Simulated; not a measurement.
**YTe (rocksalt): equation of state**

The task here is to estimate one member of a computed series from the others.

Program: an electronic-structure code. Level of theory: DFT PBE, scalar-relativistic, plane waves, PAW. These are calculated values, not measurements.

2 further runs of the same task are left out: 1 that didn't finish, 1 set aside as unsound or not needed.

**Starting point**

The structure is cubic, space group Fm-3m (No. 225). The conventional cell has a = 6.168 Å, b = 6.168 Å, c = 6.168 Å, α = 90.00°, β = 90.00°, γ = 90.00°. Y (site symmetry m-3m) has 6 Te at 3.08 Å as nearest neighbours. Around Te (site symmetry m-3m) lie 6 Y at 3.08 Å.

Structure file:

```cif
data_structure
_symmetry_space_group_name_H-M 'P 1'
_symmetry_Int_Tables_number 1
_cell_length_a 4.3612
_cell_length_b 4.3612
_cell_length_c 4.3612
_cell_angle_alpha 60.000
_cell_angle_beta 60.000
_cell_angle_gamma 60.000
_cell_volume 58.66
loop_
_atom_site_label
_atom_site_type_symbol
_atom_site_fract_x
_atom_site_fract_y
_atom_site_fract_z
_atom_site_occupancy
Y1 Y 0.50000 0.50000 0.50000 1
Te1 Te 0.00000 0.00000 0.00000 1
```

An earlier run at PBE left this cell at 29.328 Å³/atom and 0.00 GPa (10×10×10 mesh).

Volume factors to run: 0.980, 1.020, 0.960, 1.040, 1.070, 1.100, 0.945.

The first run:

The input, input.yaml:

```yaml
crystal:
  lattice:
    - [0.0, 3.0631529106, 3.0631529106]
    - [3.0631529106, 0.0, 3.0631529106]
    - [3.0631529106, 3.0631529106, 0.0]
  atoms:
    - { symbol: "Y", position: [0.5, 0.5, 0.5] }
    - { symbol: Te, position: [0.0, 0.0, 0.0] }
basis:
  ecutwfc: 420
  ecutrho_ratio: 4
kpoints:
  mp_grid: { grid: [10, 10, 10] }
hamiltonian:
  xc: pbe
scf:
  occupations: { method: gaussian, width: 0.05 }
output:
  forces: true
  stress: true
  eigenvalues: true
```

Started as:

```sh
$ dft run input.yaml --threads 2 --pin off --max-ram 2662MiB --backend cpu --events-out ev --progress --plain --runs-dir out
```

Steps of the session up to this table: Scaling the volume by 0.980; Scaling the volume by 1.020; At 0.960 of the relaxed volume; Volume × 1.040; At 1.070 of the relaxed volume; At 1.100 of the relaxed volume; Scaling the volume by 0.945.

One table of the session follows, with a row left open; its other results are not shown here.

It belongs to the step «Energy and pressure against volume». 

```
volume (Å³/atom)  energy (meV/atom)  pressure (GPa)
          27.715              18.93            3.96
          28.155               9.72            2.76
          28.741               2.33            1.31
          29.328               0.00            0.00
          29.914               2.22           -1.18
          30.501               8.52           -2.23
          31.381                  ?               ?
          32.261              47.92           -4.79
```

Estimate the missing values for volume (Å³/atom) = 31.381.

Worked estimate for «energy (meV/atom)». A straight line through the neighbours (30.501, 8.52) and (32.261, 47.92) gives 8.52 + (47.92 − 8.52) × (31.381 − 30.501) / (32.261 − 30.501) = 28.22; a parabola fitted to 3 rows on both sides gives 24.37.

As computed: energy (meV/atom): 24.71; pressure (GPa): -3.61. In «energy (meV/atom)» the line misses by +3.51 and the parabola by -0.34.

Cost: 8 of the runs behind this (PBE single point; inputs of 2 atoms) took 1 to 7.7 s of wall time each (median 1.1 s), on 2 threads of Arm Neoverse V2. The hosts were shared, and the program was a development build.
